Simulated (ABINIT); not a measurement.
A run of ABINIT 10.8.3 (patched build):

run.abi

```
# Datasets: ground state, then fixed potential
ndtset 2

# Pseudopotentials
pp_dirpath "./"
pseudos "Re.GGA_PBE-dft.xml, Se.GGA_PBE-dft.xml"

# Structure
acell 3.72076042 3.7207604242 6.00235879 Angstrom
rprim
     1.0000000000     0.0000000000     0.0000000000
    -0.4999999994     0.8660254041     0.0000000000
     0.0000000000     0.0000000000     1.0000000000
ntypat 2
znucl 75 34
natom 3
typat 1 2 2
xred
     0.0000000000     0.0000000000     0.0000000000
     0.3333333333     0.6666666667     0.2520000000
     0.6666666667     0.3333333333     0.7480000000

# Plane-wave basis
ecut 15.4
pawecutdg 30.8
pawxcdev 0
pawovlp 30

# Exchange and correlation
ixc -116133

# Bands and occupations
occopt 7
tsmear 0.00183747

# Spin
nsppol 2
spinat
     0.0000000000     0.0000000000     3.0000000000
     0.0000000000     0.0000000000     0.0000000000
     0.0000000000     0.0000000000     0.0000000000

# DFT+U
usepawu 1
lpawu 2 -1
upawu 3.0 0.0 eV
jpawu 0.0 0.0 eV

# SCF cycle
nstep 100

# Output
iomode 3
prtwf 0
prteig 0
prtebands 0
prtden1 1
prtvha1 1
prtvclmb1 1
prtpot1 1

# Dataset 1
kptopt1 1
ngkpt1 5 5 3
nshiftk1 1
shiftk1 0.0 0.0 0.0
nband1 29
tolvrs1 1.0e-9

# Dataset 2: bands along G-M-K-G-A-L-H-A
iscf2 -2
getden2 1
nband2 35
nbdbuf2 4
tolwfr2 1.0e-11
kptopt2 -7
ndivsm2 6
prteig2 1
kptbounds2
     0.0000000000     0.0000000000     0.0000000000
     0.5000000000     0.0000000000     0.0000000000
     0.3333333333     0.3333333333     0.0000000000
     0.0000000000     0.0000000000     0.0000000000
     0.0000000000     0.0000000000     0.5000000000
     0.5000000000     0.0000000000     0.5000000000
     0.3333333333     0.3333333333     0.5000000000
     0.0000000000     0.0000000000     0.5000000000
```

Potentials or basis: unnamed-code PAW PBE default generated set, frozen core.

Launch:

```bash
$ abinit run.abi > log 2>&1
```

Hardware: 1 thread of AMD EPYC (Zen 3), with other jobs on the host.

Estimate the wall time of this run.

Run time: 16 min on 1 thread of AMD EPYC (Zen 3), with other jobs on the host, peak memory 0.47 GiB. Counts: scf iterations 20, mpi ranks 1, k points 12, bands 29, plane waves 1418.
